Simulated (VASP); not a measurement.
# Si: GW band gap, scheme by scheme

Si, Fd-3m (no. 227), 2 atoms in the cell. PBE, GW; PAW potentials Si_GW (PBE set).

| GW scheme | Iterations | Frequency points | Quasiparticle gap on the mesh (eV) | Gap of the starting point on the mesh (eV) | Quasiparticle gap at the zone centre (eV) | Starting gap at the zone centre (eV) | Correction of the gap between the band edges on the mesh (eV) | Time (s) |
|---|---|---|---|---|---|---|---|---|
| evGW0 low-scaling | 4 | 12 | 1.28 | 0.71 | 3.27 | 2.54 | 0.57 | 1236 |
| evGW0 | 4 | 96 | 1.30 | 0.71 | 3.29 | 2.54 | 0.59 | 131 |
| QSGW0 | 4 | 96 | 1.31 | 0.71 | 3.32 | 2.54 | 0.60 | 268 |
| COHSEX | 6 | 1 | 2.16 | 0.71 | 4.23 | 2.54 | 1.45 | 259 |

Limits: the gaps are those between levels on the mesh, so a band edge that lies off it isn't seen; row 4: static COHSEX leaves out the dynamics of the screening and gives gaps that are too wide.

## Input of the first row

INCAR.step1:
```
SYSTEM = Si
PREC = Accurate ; ENCUT = 300
ISMEAR = 0 ; SIGMA = 0.05
LASPH = .TRUE. ; LREAL = .FALSE.
GGA = PE ; ALGO = Normal
EDIFF = 1E-8 ; NELM = 150
LWAVE = .TRUE. ; LCHARG = .FALSE.
KPAR = 4
```

INCAR.step2, as INCAR.step1 but for:
```
- ALGO = Normal
- NELM = 150
+ ALGO = Exact
+ NELM = 1
+ ISTART = 1
+ NBANDS = 188
+ LOPTICS = .TRUE.
```

INCAR.step3:
```
SYSTEM = Si
PREC = Accurate ; ENCUT = 300
ISMEAR = 0 ; SIGMA = 0.05
LASPH = .TRUE. ; LREAL = .FALSE.
GGA = PE ; ALGO = EVGW0R
NBANDS = 188 ; NBANDSGW = 14
ENCUTGW = 160 ; NOMEGA = 12
PRECFOCK = Fast ; ISTART = 1
LWAVE = .FALSE. ; LCHARG = .FALSE.
NELMGW = 4 ; MAXMEM = 1800
LFOCKSTD = .TRUE.
```

KPOINTS:
```
k-points
0
Gamma
  4 4 4
```

POSCAR:
```
Si
1.0
    0.0000000000      2.7218511865      2.7218511865
    2.7218511865      0.0000000000      2.7218511865
    2.7218511865      2.7218511865      0.0000000000
Si
2
Direct
    0.5000000000      0.5000000000      0.5000000000
    0.7500000000      0.7500000000      0.7500000000
```

Commands (each step's output is kept before the next begins):
```
cat potpaw_PBE.64/Si_GW/POTCAR > POTCAR
cp INCAR.step1 INCAR
mpirun -np 4 vasp_std > vasp.out
cp INCAR.step2 INCAR
mpirun -np 4 vasp_std > vasp.out
cp INCAR.step3 INCAR
mpirun -np 4 vasp_std > vasp.out
```

Changes of the last row against the first:
```
(step 3)
- ALGO = EVGW0R
- NOMEGA = 12
- NELMGW = 4
- MAXMEM = 1800
- LFOCKSTD = True
+ ALGO = QPGW
+ NOMEGA = 1
+ NELMGW = 6
+ LOPTICS = True
+ LPEAD = True
+ KPAR = 4
```

VASP 6.6.1 took 1236 s on 4 cores (AMD EPYC 7R13 (Zen 3)), a shared host.
